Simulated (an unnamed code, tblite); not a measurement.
YP: GFN1-xTB, run from Python

These are simulated results from tblite 0.8.0, not measurements. The cell was built from a prototype and was relaxed with r2SCAN in plane waves (unnamed code). Not every such cell is a known phase. All runs are without spin polarisation.

The symmetry is F-43m (No. 216, cubic); a = 6.290 Å in the conventional setting, 31.10 Å³ an atom. Y has 4 P at 2.72 Å; P has 4 Y at 2.72 Å.

tblite solves periodic systems at the zone centre alone, so the script builds a cluster of 2×2×2 conventional cells (64 atoms), which folds in a coarse mesh of k points.

Input script:

```python
import json
from ase import Atoms
from ase.build import make_supercell
from ase.units import Bohr, GPa, Hartree
from tblite.interface import Calculator

atoms = Atoms(['Y', 'P'],
              cell=[[0.0, 3.14489561, 3.14489561], [3.14489561, 0.0, 3.14489561], [3.14489561, 3.14489561, 0.0]],
              scaled_positions=[[0.0, 0.0, 0.0], [0.25, 0.25, 0.25]],
              pbc=True)
cluster = make_supercell(atoms, [[-2, 2, 2], [-2, -2, 2], [2, -2, 2]])
calc = Calculator('GFN1-xTB', cluster.numbers, cluster.positions / Bohr, lattice=cluster.cell[:] / Bohr, periodic=cluster.pbc)
calc.set('temperature', 0.02 / Hartree)
calc.set('max-iter', 150)
res = calc.singlepoint()
levels = res.get('orbital-energies') * Hartree
nv = round(res.get('orbital-occupations').sum() / 2)
cells = len(cluster) // len(atoms)
out = {'energy_per_cell': res.get('energy') * Hartree / cells, 'homo': levels[nv - 1], 'lumo': levels[nv],
       'stress': (-res.get('virial') * Hartree / cluster.get_volume() / GPa).tolist(), 'charges': res.get('charges')[:len(atoms)].tolist(), 'electrons': 2 * nv / cells}
json.dump(out, open('results.json', 'w'))
for key, value in out.items():
    print(key, value)
```

Command: `python run.py`.

Output:

```
------------------------------------------------------------
  cycle        total energy    energy error   density error
------------------------------------------------------------
      1     -107.2828149943  -1.0724559E+02   1.0596029E+00
      2     -9.410455055794   9.7872360E+01   1.9397687E+00
      3     -110.8646068977  -1.0145415E+02   7.4175493E-01
      4     -114.9395041245  -4.0748972E+00   4.4139068E-01
      5     -118.1594674258  -3.2199633E+00   8.6877163E-02
      6     -117.0330114553   1.1264560E+00   1.6308914E-01
      7     -118.0008297063  -9.6781825E-01   1.1954177E-01
      8     -118.1538312160  -1.5300151E-01   8.6411577E-02
      9     -118.2629414883  -1.0911027E-01   3.8706813E-02
     10     -118.2717780441  -8.8365558E-03   3.2977366E-02
     11     -118.2817958386  -1.0017794E-02   3.0901056E-02
     12     -118.2997088343  -1.7912996E-02   7.5508467E-03
     13     -118.3003202558  -6.1142142E-04   5.6686829E-03
     14     -118.3008094983  -4.8924256E-04   2.7950918E-03
     15     -118.3009617982  -1.5229991E-04   3.7430240E-04
     16     -118.3009567140   5.0841985E-06   6.3768866E-04
     17     -118.3009634756  -6.7615698E-06   2.9953336E-04
     18     -118.3009652377  -1.7621241E-06   4.4981796E-05
     19     -118.3009652844  -4.6648040E-08   3.1643931E-05
     20     -118.3009653101  -2.5752428E-08   1.0897034E-05
------------------------------------------------------------

energy_per_cell -100.59791356590675
homo -9.149038520836344
lumo -9.149038520836342
stress [[0.6019153116178506, -1.3332875188945786e-06, 1.33328754391041e-06], [-1.3332875189531575e-06, 0.6019153116178317, 1.3332876025656587e-06], [1.3332875440219254e-06, 1.33328760279639e-06, 0.6019153116177903]]
charges [0.3660313652681595, -0.3660341991353535]
electrons 8.0
```

The cycle table is in hartree for the whole cluster, and the lines after it are in eV (the energy for one cell). The printed stress is in GPa and positive in compression, and the pressure is its mean diagonal.

GFN1-xTB gives no gap at the points read. On the same cell, plane-wave PBE (unnamed code, 8×8×8 k points and the special points) gives a gap of 1.64 eV and r2SCAN a gap of 1.94 eV; on shared hosts these took about 2.5 and 6.6 core-seconds on the 2-atom cell. Semilocal gaps usually lie below measured ones. This method closes a gap that PBE finds, a failure in kind.

The same script was run on cells scaled at fixed shape and fractional coordinates:

```json
{"volume (Å³/atom)": "27.37", "energy (meV/atom)": "68.9", "pressure (GPa, positive in compression)": "6.29", "gap (eV)": "0.64"}
{"volume (Å³/atom)": "29.24", "energy (meV/atom)": "20.3", "pressure (GPa, positive in compression)": "2.41", "gap (eV)": "0.13"}
{"volume (Å³/atom)": "31.10", "energy (meV/atom)": "0.0", "pressure (GPa, positive in compression)": "0.60", "gap (eV)": "0.00"}
{"volume (Å³/atom)": "32.97", "energy (meV/atom)": "5.9", "pressure (GPa, positive in compression)": "-1.56", "gap (eV)": "0.00"}
{"volume (Å³/atom)": "34.84", "energy (meV/atom)": "33.4", "pressure (GPa, positive in compression)": "-3.11", "gap (eV)": "0.00"}
```

A Birch-Murnaghan fit puts the minimum at 31.60 Å³/atom, 1.6 % above the given cell, with a bulk modulus of 35.8 GPa at fixed shape.

xTB was fitted mostly to molecules, and a small cluster samples few k points, so gaps, pressures and kinks along a curve can be far from a solid's.
